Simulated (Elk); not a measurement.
# Pd (fcc type) with the speed of light scaled

```yaml
crystal:
  lattice:
    - [0.00000, 1.97340, 1.97340]
    - [1.97340, 0.00000, 1.97340]
    - [1.97340, 1.97340, 0.00000]
  atoms:
    - { symbol: Pd, position: [0.00000, 0.00000, 0.00000] }
```

The cell is held at a set volume and isn't relaxed, so it needn't be at zero pressure.

Computed with Elk 11.2.3 (with local patches); functional PBE, scalar-relativistic. Settings: a Γ-centred 19×19×19 k mesh, Fermi–Dirac smearing of 0.082 eV, R·Kmax = 7.5, lmax = 8, sphere radii Pd 2.44 bohr, no spin polarisation. Methods: all-electron APW+lo with Dirac cores.

Elk's basis wasn't converged run by run.

The speed of light is multiplied by the factor in the first column at a fixed cell: 100 is the non-relativistic limit, and factors under 1 make relativity stronger than in nature. Core levels are depths below the Fermi level (valence top where gapped). The bcc partner has the same volume and radius and a 17×17×17 mesh; energies are extrapolated to zero smearing.

```json
{"c/c0": "0.85", "Pd 3s (eV)": "649.3", "Pd 3p splitting (eV)": "39.67", "E(fcc) − E(bcc) (meV/atom)": "?", "sphere electrons − Z, Pd": "-1.377"}
{"c/c0": "1", "Pd 3s (eV)": "634.7", "Pd 3p splitting (eV)": "27.79", "E(fcc) − E(bcc) (meV/atom)": "?", "sphere electrons − Z, Pd": "-1.358"}
{"c/c0": "1.5", "Pd 3s (eV)": "614.8", "Pd 3p splitting (eV)": "11.83", "E(fcc) − E(bcc) (meV/atom)": "-42.9", "sphere electrons − Z, Pd": "-1.329"}
{"c/c0": "100", "Pd 3s (eV)": "600.0", "Pd 3p splitting (eV)": "0.00", "E(fcc) − E(bcc) (meV/atom)": "-38.8", "sphere electrons − Z, Pd": "?"}
```

What belongs in the row "100", column "sphere electrons − Z, Pd"?

-1.305.

What belongs in the row "1", column "E(fcc) − E(bcc) (meV/atom)"?

-46.4.

Give the missing entry: row "0.85", column "E(fcc) − E(bcc) (meV/atom)".

-49.4.

One more run gave Pd 3s (eV) = 619.9, Pd 3p splitting (eV) = 15.93, E(fcc) − E(bcc) (meV/atom) = -43.9, sphere electrons − Z, Pd = -1.336. By which factor was the speed of light scaled?

1.3. The s level of the table deepens steadily as c falls, which places it among the rows.

How does the Pd 3p splitting scale with c?

From c/c0 = 0.85 to 1.5 it falls from 39.67 to 11.83 eV, a power of c^-2.13. First-order theory gives c^−2; the excess comes from higher orders in (Z/c)², which pull the p1/2 state in.

Run times: 10 timed runs behind this took 15 to 27 s of wall time each (median 22 s), on one thread of Arm Neoverse V2. Launch command: `OMP_NUM_THREADS=1 elk`. The hosts were shared with other jobs.
